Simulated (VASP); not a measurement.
Write the native input for VASP 6.6.1 that does the following.

```yaml
Task: single point
Functional: PBE
Dispersion: D3(BJ)
Potentials_or_basis: VASP PAW PBE potentials, release 64 (Si, O, H)
Cutoff: 450 eV
k_mesh: 2 × 2 × 2
Occupations: gaussian, width 0.02 eV
Spin: no spin polarisation
Further_INCAR_settings: ALGO = Fast; EDIFF = 1e-06
```

The structure of Si4HO8 (a cell with a defect) lies in POSCAR:

```
Si4HO8
1.0
    7.4000000000      0.0000000000      0.0000000000
    0.0000000000      7.4000000000      0.0000000000
    0.0000000000      0.0000000000      7.4000000000
Si O H
8 16 2
Direct
    0.0000000000      0.0000000000      0.0000000000
    0.0000000000      0.5000000000      0.5000000000
    0.5000000000      0.5000000000      0.0000000000
    0.5000000000      0.0000000000      0.5000000000
    0.7500000000      0.2500000000      0.7500000000
    0.2500000000      0.2500000000      0.2500000000
    0.2500000000      0.7500000000      0.7500000000
    0.7500000000      0.7500000000      0.2500000000
    0.1250000000      0.1250000000      0.1250000000
    0.8750000000      0.3750000000      0.6250000000
    0.3750000000      0.6250000000      0.8750000000
    0.6250000000      0.8750000000      0.3750000000
    0.3750000000      0.8750000000      0.6250000000
    0.8750000000      0.6250000000      0.3750000000
    0.6250000000      0.3750000000      0.8750000000
    0.1250000000      0.6250000000      0.6250000000
    0.8750000000      0.8750000000      0.1250000000
    0.3750000000      0.1250000000      0.3750000000
    0.3750000000      0.3750000000      0.1250000000
    0.8750000000      0.1250000000      0.8750000000
    0.6250000000      0.1250000000      0.6250000000
    0.1250000000      0.8750000000      0.8750000000
    0.1250000000      0.3750000000      0.3750000000
    0.6250000000      0.6250000000      0.1250000000
    0.4304054100      0.5000000000      0.5000000000
    0.5695945900      0.5000000000      0.5000000000
```

The cell was built by a generator and needn't be a form met in nature.

The input as run:

INCAR

```
ALGO = Fast
EDIFF = 1E-6
ENCUT = 450
GGA = PE
ISIF = 2
ISMEAR = 0
IVDW = 12
LASPH = T
LCHARG = T
LELF = T
LREAL = F
LVHAR = T
LWAVE = F
NELM = 80
PREC = Accurate
SIGMA = 0.02
```

KPOINTS

```
k-points
0
Gamma
  2 2 2
```

Potentials or basis: VASP PAW PBE potentials, release 64 (Si, O, H).

Run with:

```bash
$ cat potpaw_PBE.64/Si/POTCAR potpaw_PBE.64/O/POTCAR potpaw_PBE.64/H/POTCAR > POTCAR
$ mpirun -np 1 vasp_std > vasp.out
```

Results of the run:

| Property | Result |
| --- | --- |
| Largest force | 4.416 eV/Å |
| Band gap on the k mesh | 5.72 eV, indirect (least direct gap 5.75 eV) |
| Dispersion energy per atom | -0.103 eV |

Caveat: the k mesh is coarse (spacing up to 0.42 Å⁻¹), so the values aren't converged.

Wall time 2.9 min on 1 thread of AMD EPYC 9R45 96-Core Processor (Zen 5), on a shared host, peak memory 0.42 GiB.
